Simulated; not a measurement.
ErB2C2: a bulk modulus from differences

The structure comes from a generated guess, relaxed at this level; another structure or a mixture of phases may lie lower.

Method: DFT PBE, scalar-relativistic, plane waves, PAW, and for the lanthanide a 4f-in-core norm-conserving potential. Plane waves to 770 eV, a 12×12×6 mesh through Γ for the 5-atom cell and 0.10 eV Gaussian smearing; no spin polarisation.

```yaml
crystal:
  lattice:
    - [2.95195, 0.00000, 0.00000]
    - [-1.47597, 2.55646, 0.00000]
    - [0.00000, 0.00000, 5.71181]
  atoms:
    - { symbol: Er, position: [0.00000, 0.00000, 0.00000] }
    - { symbol: B, position: [0.33333, 0.66667, 0.62947] }
    - { symbol: B, position: [0.66667, 0.33333, 0.37053] }
    - { symbol: C, position: [0.33333, 0.66667, 0.31980] }
    - { symbol: C, position: [0.66667, 0.33333, 0.68020] }
```

The cell was set to several volumes, with shape and atoms relaxed at each where symmetry leaves them free. Pressure is positive in compression, and energies count from the lowest row. No row has a gap on its mesh.

```
row  V (Å³/atom)  P (GPa)  ΔE (meV/atom)
  1        7.586    38.28          111.2
  2        7.845        ?              ?
  3        8.104    16.25           24.9
  4        8.362     7.50            5.9
  5        8.621    -0.04            0.0
  6        8.879    -6.50            5.4
  7        9.138   -12.05           20.4
  8        9.483   -18.23           53.2
```

**Question.** Find B = −V·ΔP/ΔV from rows 4 and 6 and from rows 1 and 3, and from the two its slope B′ and its value B0 at zero pressure.

**Answer.** Rows 4 and 6 give −(8.362 + 8.879)/2 × (-6.50 − (7.50))/(8.879 − 8.362) = 233.4 GPa at a mean pressure of 0.50 GPa. Rows 1 and 3 give −(7.586 + 8.104)/2 × (16.25 − (38.28))/(8.104 − 7.586) = 333.6 GPa at a mean pressure of 27.27 GPa. So B′ = (333.6 − 233.4)/(27.27 − (0.50)) = 3.74 and B0 = 233.4 − 3.74 × (0.50) = 231.5 GPa. A third-order Birch–Murnaghan fit to all the energies gives B0 = 232.0 GPa and B′ = 4.0.

**Question.** Estimate the pressure and energy of row 2.

**Answer.** From row 5, V0 = 8.621 × (1 + (-0.04)/231.5) = 8.620 Å³/atom. Murnaghan's form P = (B0/B′)·[(V0/V)^B′ − 1] gives (231.5/3.74) × [(8.620/7.845)^3.74 − 1] = 26.15 GPa; the computed pressure is 26.43 GPa, so the estimate is off by -0.28 GPa. The work of compression from row 3, with the mean of the two pressures, gives ΔE = 24.9 + (26.15 + 16.25)/2 × (8.104 − 7.845)/160.2 × 1000 = 59.2 meV/atom (1 eV/Å³ = 160.2 GPa); the computed value is 59.2 meV/atom.

An odd number of valence electrons (the lanthanide is held trivalent, its 4f shell in the core) allows no gap without spin; another valence of the lanthanide, a larger cell or a magnetic state could open one. All volumes keep the k mesh of the relaxed cell. A later test with randomly moved atoms came back to the same energy, though modes that don't fit the test's cell weren't probed.

The lanthanide is trivalent by construction, without f bands, f moments or other valences.

Wall times with 5 atoms in the input, where recorded: PBE cell relaxation (2 runs), 18 to 44 s each; PBE fixed-volume relaxation (7 runs), 28 to 45 s each. They ran on one thread of Intel Xeon 6975P-C (Granite Rapids). Launch command: `dft run input.yaml --threads 1 --pin off --max-ram 2816MiB --backend cpu --events-out ev --progress --plain --runs-dir out`. This isn't a like-for-like benchmark. The hosts were shared, and the program was a development build.
